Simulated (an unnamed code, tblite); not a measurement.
AlN: GFN2-xTB, run from Python

These are simulated results from tblite 0.8.0, not measurements. The cell was built from a prototype and was relaxed with r2SCAN in plane waves (unnamed code). It may be hypothetical. It is a single sheet, repeated along a and b, with vacuum along c. All runs are without spin polarisation.

In-plane lattice: a = 3.104 Å, b = 3.104 Å, γ = 120.0°; thickness between the outer nuclei 0.00 Å. Around Al lie 3 N at 1.79 Å; around N lie 3 Al at 1.79 Å.

tblite solves periodic systems at the zone centre alone, so the script builds a cluster of 4×4×1 conventional cells (32 atoms), which folds in a coarse mesh of k points.

Input script:

```python
import json
from ase import Atoms
from ase.build import make_supercell
from ase.units import Bohr, GPa, Hartree
from tblite.interface import Calculator

atoms = Atoms(['Al', 'N'],
              cell=[[3.10423542, 0.0, 0.0], [-1.55211771, 2.68834673, 0.0], [0.0, 0.0, 24.6]],
              scaled_positions=[[0.333333333, 0.666666667, 0.333333333], [0.666666667, 0.333333333, 0.333333333]],
              pbc=True)
cluster = make_supercell(atoms, [[4, 0, 0], [0, 4, 0], [0, 0, 1]])
calc = Calculator('GFN2-xTB', cluster.numbers, cluster.positions / Bohr, lattice=cluster.cell[:] / Bohr, periodic=cluster.pbc)
calc.set('temperature', 0.02 / Hartree)
calc.set('max-iter', 150)
res = calc.singlepoint()
levels = res.get('orbital-energies') * Hartree
nv = round(res.get('orbital-occupations').sum() / 2)
cells = len(cluster) // len(atoms)
out = {'energy_per_cell': res.get('energy') * Hartree / cells, 'homo': levels[nv - 1], 'lumo': levels[nv],
       'stress': (-res.get('virial') * Hartree / cluster.get_volume() / GPa).tolist(), 'charges': res.get('charges')[:len(atoms)].tolist(), 'electrons': 2 * nv / cells}
json.dump(out, open('results.json', 'w'))
for key, value in out.items():
    print(key, value)
```

Command: `python run.py`.

The log:

```
------------------------------------------------------------
  cycle        total energy    energy error   density error
------------------------------------------------------------
      1     -61.11479808432  -6.1807543E+01   7.2535793E-01
      2     -65.01450388263  -3.8997058E+00   3.8844174E-01
      3     -65.14749709356  -1.3299321E-01   9.5225252E-02
      4     -65.15056229304  -3.0651995E-03   3.5274984E-02
      5     -65.13409544188   1.6466851E-02   7.2929906E-02
      6     -65.15185889905  -1.7763457E-02   3.4535011E-02
      7     -65.15304248689  -1.1835878E-03   1.6946157E-02
      8     -65.15449699900  -1.4545121E-03   4.6786787E-03
      9     -65.15456096650  -6.3967504E-05   3.3558889E-03
     10     -65.15460454198  -4.3575477E-05   1.6410279E-03
     11     -65.15461214943  -7.6074535E-06   4.6356155E-04
     12     -65.15461263971  -4.9028010E-07   1.7227436E-04
     13     -65.15461271021  -7.0502125E-08   5.5038519E-05
     14     -65.15461271976  -9.5466248E-09   1.4443093E-05
------------------------------------------------------------

energy_per_cell -110.80920737409785
homo -10.024906865192968
lumo -8.564991445711753
stress [[0.9281309365550888, -2.521496438731603e-05, 1.0722443122681e-16], [-2.5214964387161694e-05, 0.9281018713891525, 4.608373952209633e-16], [1.0722443122681e-16, 4.608373952209633e-16, 0.18234646333315735]]
charges [0.396106778313575, -0.3961054976733178]
electrons 8.0
```

The cycle table is in hartree for the whole cluster, and the lines after it are in eV (the energy for one cell). The printed stress is in GPa and positive in compression, and the pressure is its mean diagonal, here averaged over the vacuum too.

GFN2-xTB gives a gap of 1.46 eV. On the same cell, plane-wave PBE (unnamed code, 12×12×1 k points and the special points) gives a gap of 2.97 eV and r2SCAN a gap of 3.47 eV; on shared hosts these took about 5.2 and 13 core-seconds on the 2-atom cell. Semilocal gaps usually lie below measured ones. xTB was fitted to molecules, so gaps, charges and pressures of solids can be far off, and the gap also depends on the size of the cluster.

xTB was fitted mostly to molecules, and a small cluster samples few k points, so gaps, pressures and kinks along a curve can be far from a solid's.
